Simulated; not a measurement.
## Nudged elastic band run: CH₄N₂O

input.yaml

```yaml
crystal:
  periodic: [false, false, false]
  atoms:
    - { symbol: H, position_ang: [-1.634368, -1.157432, 0.284464] }
    - { symbol: "N", position_ang: [-0.768591, -0.710176, 0.583244] }
    - { symbol: C, position_ang: [-0.274599, 0.162041, -0.392241] }
    - { symbol: "N", position_ang: [1.053566, 0.542302, -0.174835] }
    - { symbol: O, position_ang: [-0.942366, 0.555775, -1.347003] }
    - { symbol: H, position_ang: [-0.100427, -1.363914, 0.99316] }
    - { symbol: H, position_ang: [1.313444, 1.346733, -0.744196] }
    - { symbol: H, position_ang: [1.353441, 0.624669, 0.797307] }
basis:
  gaussian: { orbitals: "6-31G*" }
hamiltonian:
  xc: pbe
  dispersion: d4
neb:
  order_check: false
  images: 7
  f_tol: 0.05
  max_iterations: 60
  final_atoms:
    - { symbol: H, position_ang: [-1.87099429, -0.32315583, -0.86113702] }
    - { symbol: "N", position_ang: [-0.55745295, -1.04045013, 0.80224833] }
    - { symbol: C, position_ang: [-0.20758646, -0.13966356, -0.04788009] }
    - { symbol: "N", position_ang: [1.00551346, 0.51810723, -0.21495234] }
    - { symbol: O, position_ang: [-1.08727573, 0.24875852, -1.01819364] }
    - { symbol: H, position_ang: [0.20482385, -1.25450197, 1.45776586] }
    - { symbol: H, position_ang: [0.94652265, 1.38621963, -0.74767895] }
    - { symbol: H, position_ang: [1.56654946, 0.60468411, 0.62972785] }
  initial_path:
    images:
      - { positions_ang: [[-1.634368, -1.157432, 0.284464], [-0.768591, -0.710176, 0.583244], [-0.274599, 0.162041, -0.392241], [1.053566, 0.542302, -0.174835], [-0.942366, 0.555775, -1.347003], [-0.100427, -1.363914, 0.99316], [1.313444, 1.346733, -0.744196], [1.353441, 0.624669, 0.797307]] }
      - { positions_ang: [[-1.62722289, -1.03511226, 0.12150811], [-0.74308266, -0.76293987, 0.57907486], [-0.25349616, 0.12654961, -0.34157139], [1.04022141, 0.56808674, -0.17136214], [-0.98112029, 0.4823698, -1.28079522], [-0.11783144, -1.35315312, 1.08296966], [1.26719623, 1.37141972, -0.74684651], [1.41543581, 0.60277738, 0.75692262]] }
      - { positions_ang: [[-1.62007779, -0.91279251, -0.04144779], [-0.71757431, -0.81570374, 0.57490572], [-0.23239332, 0.09105822, -0.29090178], [1.02687682, 0.59387148, -0.16788928], [-1.01987459, 0.4089646, -1.21458743], [-0.13523589, -1.34239223, 1.17277933], [1.22094845, 1.39610644, -0.74949701], [1.47743062, 0.58088576, 0.71653823]] }
      - { positions_ang: [[-1.61293268, -0.79047277, -0.20440368], [-0.69206597, -0.86846761, 0.57073659], [-0.21129048, 0.05556683, -0.24023217], [1.01353223, 0.61965621, -0.16441641], [-1.05862888, 0.3355594, -1.14837965], [-0.15264033, -1.33163135, 1.26258899], [1.17470068, 1.42079315, -0.75214752], [1.53942543, 0.55899413, 0.67615385]] }
      - { positions_ang: [[-1.60578757, -0.66815303, -0.36735957], [-0.66655762, -0.92123148, 0.56656745], [-0.19018763, 0.02007544, -0.18956255], [1.00018764, 0.64544095, -0.16094355], [-1.09738318, 0.2621542, -1.08217186], [-0.17004477, -1.32087047, 1.35239865], [1.12845291, 1.44547987, -0.75479802], [1.60142023, 0.53710251, 0.63576947]] }
      - { positions_ang: [[-1.67208925, -0.58190373, -0.49080393], [-0.63928145, -0.95103614, 0.62548767], [-0.19453734, -0.01985931, -0.15414194], [1.0015191, 0.61360752, -0.17444575], [-1.09485632, 0.25880528, -1.06617731], [-0.07632762, -1.30427835, 1.37874045], [1.08297035, 1.43066481, -0.75301826], [1.59270254, 0.55399791, 0.63425906]] }
      - { positions_ang: [[-1.73839093, -0.49565443, -0.6142483], [-0.61200529, -0.9808408, 0.68440789], [-0.19888705, -0.05979406, -0.11872132], [1.00285055, 0.58177409, -0.18794795], [-1.09232945, 0.25545636, -1.05018275], [0.01738954, -1.28768622, 1.40508226], [1.03748778, 1.41584975, -0.75123849], [1.58398485, 0.57089331, 0.63274866]] }
      - { positions_ang: [[-1.80469261, -0.40940513, -0.73769266], [-0.58472912, -1.01064546, 0.74332811], [-0.20323675, -0.09972881, -0.08330071], [1.00418201, 0.54994066, -0.20145014], [-1.08980259, 0.25210744, -1.03418819], [0.11110669, -1.2710941, 1.43142406], [0.99200522, 1.40103469, -0.74945872], [1.57526716, 0.58778871, 0.63123826]] }
      - { positions_ang: [[-1.87099429, -0.32315583, -0.86113702], [-0.55745295, -1.04045013, 0.80224833], [-0.20758646, -0.13966356, -0.04788009], [1.00551346, 0.51810723, -0.21495234], [-1.08727573, 0.24875852, -1.01819364], [0.20482385, -1.25450197, 1.45776586], [0.94652265, 1.38621963, -0.74767895], [1.56654946, 0.60468411, 0.62972785]] }
```

Command:

```bash
$ dft run input.yaml --threads 1 --pin off --max-ram 2048MiB --backend cpu --events-out ev --progress --plain --runs-dir out
```

Output, in part (warnings, iteration lines, the closing report on the highest movable image, with atoms numbered from 0):

```
NEB end point (image 0): max|allowed force component| = 3.652e-3 eV/Å (the criterion of neb.relax_end_points is 1.000e-2)
NEB end point (image 8): max|allowed force component| = 1.309e-2 eV/Å (the criterion of neb.relax_end_points is 1.000e-2)
NEB iter   1: max|band force component| = 2.080e0 eV/Å  barrier→ = 1.9434 eV  barrier← = 1.1697 eV  Δτ_max = 0.1036 Å  (244 SCF iters)
NEB iter   2: max|band force component| = 1.203e0 eV/Å  barrier→ = 1.8671 eV  barrier← = 1.0934 eV  Δτ_max = 0.0662 Å  (217 SCF iters)
NEB iter   3: max|band force component| = 7.831e-1 eV/Å  barrier→ = 1.7795 eV  barrier← = 1.0058 eV  Δτ_max = 0.0304 Å  (218 SCF iters)
NEB iter   4: max|band force component| = 1.338e0 eV/Å  barrier→ = 1.7445 eV  barrier← = 0.9708 eV  CI = image 4  Δτ_max = 0.1174 Å  (219 SCF iters)
NEB iter   5: max|band force component| = 5.436e-1 eV/Å  barrier→ = 1.8834 eV  barrier← = 1.1097 eV  CI = image 4  Δτ_max = 0.0262 Å  (218 SCF iters)
NEB iter   6: max|band force component| = 1.981e-1 eV/Å  barrier→ = 1.8790 eV  barrier← = 1.1053 eV  CI = image 4  Δτ_max = 0.0384 Å  (223 SCF iters)
NEB iter   7: max|band force component| = 4.157e-1 eV/Å  barrier→ = 1.8759 eV  barrier← = 1.1022 eV  CI = image 4  Δτ_max = 0.0198 Å  (217 SCF iters)
NEB iter   8: max|band force component| = 1.979e-1 eV/Å  barrier→ = 1.8731 eV  barrier← = 1.0994 eV  CI = image 4  Δτ_max = 0.0300 Å  (219 SCF iters)
NEB iter   9: max|band force component| = 1.465e-1 eV/Å  barrier→ = 1.8722 eV  barrier← = 1.0985 eV  CI = image 4  Δτ_max = 0.0082 Å  (219 SCF iters)
NEB iter  10: max|band force component| = 4.624e-2 eV/Å  barrier→ = 1.8721 eV  barrier← = 1.0984 eV  CI = image 4  Δτ_max = 0.0000 Å  (563 SCF iters)
Total energy: -6120.97587783 eV, -224.9417145638 hartree
Atom 0 at    -1.612108    -0.651944    -0.344197 Å, force    -0.000810    -0.001929    -0.004688 eV/Å
Atom 1 at    -0.699631    -0.896299     0.622440 Å, force    -0.004208     0.000171     0.020051 eV/Å
Atom 2 at    -0.185385     0.015252    -0.193206 Å, force     0.000412     0.001800    -0.009043 eV/Å
Atom 3 at     1.054414     0.594827    -0.204446 Å, force    -0.001678     0.009055     0.006951 eV/Å
Atom 4 at    -1.086556     0.287408    -1.099696 Å, force     0.001678    -0.001605     0.001510 eV/Å
Atom 5 at    -0.160381    -1.417602     1.319167 Å, force     0.001193    -0.001499    -0.010160 eV/Å
Atom 6 at     1.129873     1.432859    -0.777225 Å, force     0.002964    -0.004168    -0.000779 eV/Å
Atom 7 at     1.559872     0.635496     0.677062 Å, force     0.000448    -0.001826    -0.003842 eV/Å
Dipole moment:     0.588232     0.164011     0.402328 e Å
```

The forces met the threshold. A vibrational analysis at the climbing image gives one clearly imaginary mode, 1736i cm⁻¹: a first-order saddle point. The orbitals stay closed-shell, which can raise the energy where a bond breaks towards radicals; this wasn't checked here.

Final band (atoms are numbered from 1 in the order of the input):

```json
{"image": "0", "path coordinate (Å)": "0.00", "energy (eV)": "0.00", "H1–N2 (Å)": "1.02", "H1–O5 (Å)": "2.46"}
{"image": "1", "path coordinate (Å)": "0.29", "energy (eV)": "0.07", "H1–N2 (Å)": "1.02", "H1–O5 (Å)": "2.30"}
{"image": "2", "path coordinate (Å)": "0.59", "energy (eV)": "0.44", "H1–N2 (Å)": "1.03", "H1–O5 (Å)": "1.99"}
{"image": "3", "path coordinate (Å)": "0.88", "energy (eV)": "1.27", "H1–N2 (Å)": "1.13", "H1–O5 (Å)": "1.64"}
{"image": "4", "path coordinate (Å)": "1.18", "energy (eV)": "1.87", "H1–N2 (Å)": "1.35", "H1–O5 (Å)": "1.32"}
{"image": "5", "path coordinate (Å)": "1.41", "energy (eV)": "1.53", "H1–N2 (Å)": "1.57", "H1–O5 (Å)": "1.11"}
{"image": "6", "path coordinate (Å)": "1.64", "energy (eV)": "1.09", "H1–N2 (Å)": "1.81", "H1–O5 (Å)": "1.01"}
{"image": "7", "path coordinate (Å)": "1.87", "energy (eV)": "0.85", "H1–N2 (Å)": "2.03", "H1–O5 (Å)": "0.99"}
{"image": "8", "path coordinate (Å)": "2.10", "energy (eV)": "0.77", "H1–N2 (Å)": "2.24", "H1–O5 (Å)": "0.98"}
```

Time of the run: 2.1 min on 1 thread of Arm Neoverse V1 (shared host), peak memory 0.12 GiB.
